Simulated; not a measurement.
Here is an unrelaxed guess for Al2BSb3.

```
CELL_PARAMETERS angstrom
-1.96745 1.96745 8.34720
1.96745 -1.96745 8.34720
1.96745 1.96745 -8.34720
ATOMIC_POSITIONS crystal
Al 0.66667 0.66667 0.00000
Al 0.33333 0.33333 0.00000
B 0.00000 0.00000 0.00000
Sb 0.58333 0.08333 0.50000
Sb 0.25000 0.75000 0.50000
Sb 0.91667 0.41667 0.50000
```

The calculation used an electronic-structure code, DFT PBE, scalar-relativistic, plane waves, PAW. Plane waves to 420 eV, a k mesh through Γ of 6×6×6 on the computed 6-atom cell and Gaussian smearing (0.10 eV); no spin polarisation.

Energies over the elements count from the elements' standard structures at the same level, with no fitted energy shifts.

**Question.** What does a single point on this coarse mesh give?

**Answer.** The pressure is 19.6 GPa (the mean over three directions, positive in compression), the largest force is 3.81 eV/Å, and the energy is +0.54 eV/atom against the elements. The shortest distance is 2.41 Å.

**Question.** Is it a good guess?

**Answer.** A rough one: relaxing gains about 0.38 eV/atom in 12 ionic steps and ends at +0.159 eV/atom on the finer mesh. The symmetry stays I-4m2 (No. 119). The volume per atom grows by 20.7 %, from 21.5 to 26.0 Å³. The shortest distance goes from 2.41 Å (Al–Sb and B–Sb) to 2.42 Å (B–Sb). Conventional cell: a = 4.145 Å, c = 18.160 Å. Al is surrounded by 4 Sb at 2.64–2.65 Å; B has 4 Sb at 2.42 Å; around Sb on a site of symmetry 2mm lie 2 B at 2.42 Å and 2 Al at 2.65 Å; 1 more site not described.

The last run used a 12×12×12 mesh for its 6-atom cell and Gaussian smearing of 0.01 eV. Spin–orbit coupling, which can matter for Sb, is left out. The relaxation can't lower the symmetry of the start, and the grade says only how near the guess is to its own end. A structure relaxed within its symmetry needn't be a true minimum.

Wall-clock times with 6 atoms in the input, where recorded: PBE single point, 13 s; PBE cell relaxation (2 runs), 1.8 to 8.1 min each. They ran on one thread of Arm Neoverse V1. Launch command: `dft run input.yaml --threads 1 --pin off --max-ram 2560MiB --backend cpu --events-out ev --progress --plain --runs-dir out`. The times give a sense of scale, and aren't a controlled comparison. The hosts were shared, and the program was a development build.
